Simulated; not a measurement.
Computed with an electronic-structure code, DFT PBE, scalar-relativistic, plane waves, PAW. All cells share a 420 eV cutoff and Γ-centred k meshes spaced at most about 0.3 Å⁻¹ (about 0.25 or finer for metals, 2π included). Spin is collinear.

Each guess is relaxed in cell and atoms at zero pressure, on a coarse mesh first where it starts far from rest and then on a converged one. The steps can't lower the symmetry of the start, but it can rise. Energies are static (0 K, no zero-point motion).

Two unrelaxed guesses for TiSnTe3:

A.

```cif
data_structure
_symmetry_space_group_name_H-M 'P4mm'
_symmetry_Int_Tables_number 99
_cell_length_a 5.0247
_cell_length_b 5.0247
_cell_length_c 6.8832
_cell_angle_alpha 90.000
_cell_angle_beta 90.000
_cell_angle_gamma 90.000
_cell_volume 173.78
loop_
_atom_site_label
_atom_site_type_symbol
_atom_site_symmetry_multiplicity
_atom_site_Wyckoff_symbol
_atom_site_fract_x
_atom_site_fract_y
_atom_site_fract_z
_atom_site_occupancy
Ti1 Ti 1 b 0.50000 0.50000 0.86556 1
Sn1 Sn 1 a 0.00000 0.00000 0.75146 1
Te1 Te 2 c 0.00000 0.50000 0.63586 1
Te2 Te 1 a 0.00000 0.00000 0.25576 1
```

B.

```cif
data_structure
_symmetry_space_group_name_H-M 'Pm-3m'
_symmetry_Int_Tables_number 221
_cell_length_a 5.2444
_cell_length_b 5.2444
_cell_length_c 5.2444
_cell_angle_alpha 90.000
_cell_angle_beta 90.000
_cell_angle_gamma 90.000
_cell_volume 144.24
loop_
_atom_site_label
_atom_site_type_symbol
_atom_site_symmetry_multiplicity
_atom_site_Wyckoff_symbol
_atom_site_fract_x
_atom_site_fract_y
_atom_site_fract_z
_atom_site_occupancy
Ti1 Ti 1 a 0.00000 0.00000 0.00000 1
Sn1 Sn 1 b 0.50000 0.50000 0.50000 1
Te1 Te 3 c 0.00000 0.50000 0.50000 1
```

Question: Where do they end, and which end is lower?

Answer: A ends lower, by 0.56 eV/atom. A: P4mm at 34.8 Å³/atom → P4mm at 41.2 Å³/atom; B: Pm-3m at 28.8 Å³/atom → Pm-3m (cubic perovskite type) at 36.1 Å³/atom. Counting Te atoms around Sn and Ti (those within 1.25 times the shortest such distance or 1.15 times the sum of covalent radii, 1.27 where that leaves under three; a plus sign parts nearer from farther groups; the shortest distance is added where it exceeds 1.18 times the sum of covalent radii), the end of A has Ti 4, Sn 1+4 and the end of B has Ti 12 from 4.0 Å, Sn 6. End of A. Conventional cell: a = 5.522 Å, c = 6.750 Å. Ti has 4 Te at 2.77 Å; Sn is surrounded by 1 Te at 2.72 Å and 4 Te at 3.08 Å; around Te on a site of symmetry 2mm lie 2 Ti at 2.77 Å and 2 Sn at 3.08 Å; 1 more site not described. End of B. Conventional cell: a = 5.653 Å. Ti is surrounded by 12 Te at 4.00 Å; around Sn lie 6 Te at 2.83 Å; Te has 2 Sn at 2.83 Å, 4 Ti at 4.00 Å and 8 Te at 4.00 Å.

Ends held by symmetry can be saddle points. Neither end is the lowest form computed: that has the cubic perovskite type, space group Pm-3m (No. 221) and lies 202 meV/atom below the better end. Even the lowest of the cells shown lies +0.12 eV/atom against the elements. Weakly bound directions are ill-defined at this level, which has no dispersion term (P4mm), and this can change margins and order among such cells. Spin–orbit coupling, which can matter for Te, is left out. The magnetic state reached may not be the lowest. Some types were kept out of the candidates beforehand, so the set may lack a known form.
